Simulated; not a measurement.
An input:

```yaml
crystal:
  lattice:
    - [-1.6231103134, 1.6231103134, 1.6231103134]
    - [1.6231103134, -1.6231103134, 1.6231103134]
    - [1.6231103134, 1.6231103134, -1.6231103134]
  atoms:
    - { symbol: Nb, position: [0.0, 0.0, 0.0] }
hamiltonian:
  xc: lda
  pseudopotentials:
    kind: paw
    paw:
      Nb: "pseudopotentials/Nb.paw"
basis:
  ecutwfc: 420
  fft_grid_basis: typed
kpoints:
  mp_grid: { grid: [22, 22, 22], shift: [0, 0, 0] }
magnetization:
  spin_polarized: false
scf:
  occupations: { method: fermi_dirac, width: 0.1 }
```

Output

```
Warning: the record states the generating functional pbe (its physics header spells it `PBE`), which answers neither for hamiltonian.xc's functional nor for the lda family's — results may be inconsistent (PPs are generated against a specific XC)
Engine: dft, x86_64-unknown-linux-gnu
Pseudopotentials: kind: paw
Pseudopotential: Nb, paw, valence charge 13, recommended cutoff 420 eV (normal) 
Functional definition: SPW92
  exchange = slater_x
  correlation = pw_c
Crystal: 1 atoms, lattice volume = 17.104 Å³
Basis set: ecut = 420 eV, 321 PW (Γ)
Bands: 11, of which v1, the nominal top of the filled ones, is band 7 counted from 1 (6 counted from 0)
Symmetry: 48 space group operations
Space group: Im-3m (ITA 229), of the structure as read, at distance tolerance 2.6e-5 Å
k-points: 328 of 10648
Non-local potential: Nb, projectors of the file, l = 0: 3, l = 1: 2, l = 2: 2, l = 3: 1
PAW form: soft (Blöchl's): semilocal exchange-correlation on the pseudo side does not see the compensation charge
PAW frozen core: Nb, regenerated for the run's functional, and the local potential with it (the file was generated under x = pbe(κ = 0.804, μ = 0.2195149727645171), c = pbe(β = 0.06672455060314922))
PAW one-centre angular grid: Nb, 590 points (default); XC on 64 Gauss nodes
Initial density: superposition of atomic densities (neutral atoms: chi_scale 0, normalization atom), corrected by the library's trained network
Initial wavefunctions: pseudopotential atomic-orbital guess
Functional: x = slater, c = lda
SCF iter   1: F=—  HF=-4442.621820 eV  |F-HF|=—  |Δ(HF+E_count)|=         —  Δρ=6.68e-3  dr2=2.25e-3  ethr=1.77e-3  ⟨swp⟩=5.0  Hψ=21062  notcnv=0
SCF iter   2: F=—  HF=-4442.621288 eV  |F-HF|=—  |Δ(HF+E_count)|=   5.32e-4  Δρ=3.17e-3  dr2=4.12e-4  ethr=1.73e-5  ⟨swp⟩=1.7  Hψ=6713  notcnv=0
SCF iter   3: F=—  HF=-4442.621212 eV  |F-HF|=—  |Δ(HF+E_count)|=   7.64e-5  Δρ=4.69e-4  dr2=2.06e-5  ethr=3.17e-6  ⟨swp⟩=2.0  Hψ=5025  notcnv=0
SCF iter   4: F=—  HF=-4442.621206 eV  |F-HF|=—  |Δ(HF+E_count)|=   6.11e-6  Δρ=9.55e-5  dr2=6.21e-7  ethr=1.59e-7  ⟨swp⟩=2.9  Hψ=5545  notcnv=0
iter 5 did not close the SCF: its close was put off for the readings that it lacked (scf_convergence_deferred on its scf_iter line)
SCF iter   5: F=-4442.621206 eV  HF=-4442.621206 eV  |F-HF|=5.40e-8  |Δ(HF+E_count)|=   1.16e-8  Δρ=2.99e-5  dr2=7.07e-8  ethr=4.77e-9  ⟨swp⟩=2.3  Hψ=5695  notcnv=0
SCF iter   6: F=-4442.621206 eV  HF=-4442.621206 eV  |F-HF|=2.83e-9  |Δ(HF+E_count)|=   3.16e-8  Δρ=7.01e-6  dr2=3.69e-9  ethr=5.44e-10  ⟨swp⟩=1.0  Hψ=10756  notcnv=0
SCF 1 converged in 6 iterations: F = -4442.621206 eV  dr2 = 3.69e-9
SCF converged after 6 iterations
Free energy (F): -4442.621206 eV
Harris-Foulkes:  -4442.621206 eV  (|F-HF|=2.83e-9)
Internal energy: -4442.575012 eV  (E = F + TS)
E sigma→0 (E₀):  -4442.598109 eV
Entropy (-TS):   -0.046194 eV (-46.194 meV/atom)
Fermi energy:    18.603961 eV
--- Per-component energies (eV) ---
  E_band       = -55.841394
  E_kinetic    = 397.614764
  E_local      = -668.395817  (includes V_loc(G=0)·N_el)
  E_nonlocal   = 124.924153
  E_hartree    = 207.569707
  E_xc         = -175.232153
  E_vxc        = -213.683179  (∫ρ·V_xc dr)
  E_paw        = -2965.399638  (= ΣΔE_a)
  E_vpaw       = -111.439501  (= ΣTr[D̂ρ^β])
  E_aug_tail   = 0.000006  (compensation charges beyond the density's cutoff)
  E_ewald      = -1364.081728
  E_core_change = 0.425694  (= ΣΔE_core)
  E_smearing   = -0.046194  (= −TS)
  E_closure    = 0.000000  (closes the sum)
  Σ components = -4442.621206   (vs F -4442.621206, Δ=0.00e0)
```

Time and hardware: the run behind this took 4.5 s (wall time) on one thread (processor not recorded). The program was a development build.
